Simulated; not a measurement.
What strain does to LaSb (zincblende)

LaSb (zincblende), relaxed with r2SCAN in a PAW code. The symmetry is F-43m (No. 216, cubic); a = 7.274 Å in the conventional setting, 48.11 Å³ an atom. Around La lie 4 Sb at 3.15 Å; around Sb lie 4 La at 3.15 Å.

The axes x, y and z are those of this cell:
```xyz
2
Lattice="0.0000 3.6370 3.6370 3.6370 0.0000 3.6370 3.6370 3.6370 0.0000" Properties=species:S:1:pos:R:3 pbc="T T T"
La    0.0000    0.0000    0.0000
Sb    1.8185    1.8185    1.8185
```

Unstrained: The PBE gap is direct at W: 1.310 eV. With r2SCAN the gap is 1.539 eV and direct, at W. The HSE06 gap is direct at W: 1.837 eV. Meshes: PBE 6×6×6, r2SCAN 6×6×6, HSE06 4×4×4. Strains are changes of length per length. After each strain the atoms were relaxed again with r2SCAN within the symmetry that the strain leaves, so tilts or polar shifts that break it weren't tested; points keep the names that they have in the unstrained zone. Under uniaxial strain the other axes carry as much stress as the strained one: the cell is very soft in shear and may be mechanically unstable. (Calculated; spin-unpolarised; the phase may be known or hypothetical.)

Changes of the least gap in eV (an overlap counts as a negative gap):
```
                           strain  volume change (%)  space group     PBE  r2SCAN   HSE06  energy rise, r2SCAN (meV/atom)
     uniaxial -4.77 % along [111]               -4.8          R3m  -0.066  -0.065  -0.079                            13.6
         uniaxial -1.56 % along x               -1.6        I-4m2  -0.047  -0.048  -0.049                             1.5
isotropic +5.97 % on every length              +19.0        F-43m  +0.073  +0.115  +0.121                           139.6
```

Uniaxial -4.77 % along [111], other directions held. HSE06: the gap goes from 1.837 to 1.758 eV (-0.079 eV); least and direct gap lie within 0.04 eV, so its kind isn't settled. Stress change with r2SCAN, compression positive: xx +1.74, yy +1.74, zz +1.74 GPa.

Uniaxial -1.56 % along x, other directions held. HSE06: the gap goes from 1.837 to 1.788 eV (-0.049 eV). Stress change with r2SCAN, compression positive: xx +0.56, yy +0.56, zz +0.56 GPa.

Isotropic +5.97 % on every length. PBE: the gap goes from 1.310 to 1.383 eV (+0.073 eV); it turns from direct (W) to indirect (W → Γ). HSE06: the gap goes from 1.837 to 1.958 eV (+0.121 eV). Stress change with r2SCAN, compression positive: xx -4.30, yy -4.30, zz -4.30 GPa. For HSE06, dE_g/d ln V = 0.7 eV over this step.

Spin-orbit coupling is left out, which matters wherever the heavy atoms make up the band edges.

The meshes of the hybrids are coarse, so their gaps aren't converged to the digits shown.

Wall times with 2 atoms in the input: PBE single point (4 runs), 1.3 to 2.2 s each; r2SCAN single point (4 runs), 3.1 to 4.4 s each; HSE06 single point (4 runs), 34 to 67 s each. They ran on 4 threads of AMD EPYC (Zen 3) or Arm Neoverse V2. Launch command of the longest: `dft run input.yaml --threads 4 --pin off --max-ram 4608MiB --backend cpu --events-out ev --progress --plain --runs-dir out`. This isn't a like-for-like benchmark. The hosts were shared, so the times are rough. The program was a development build.
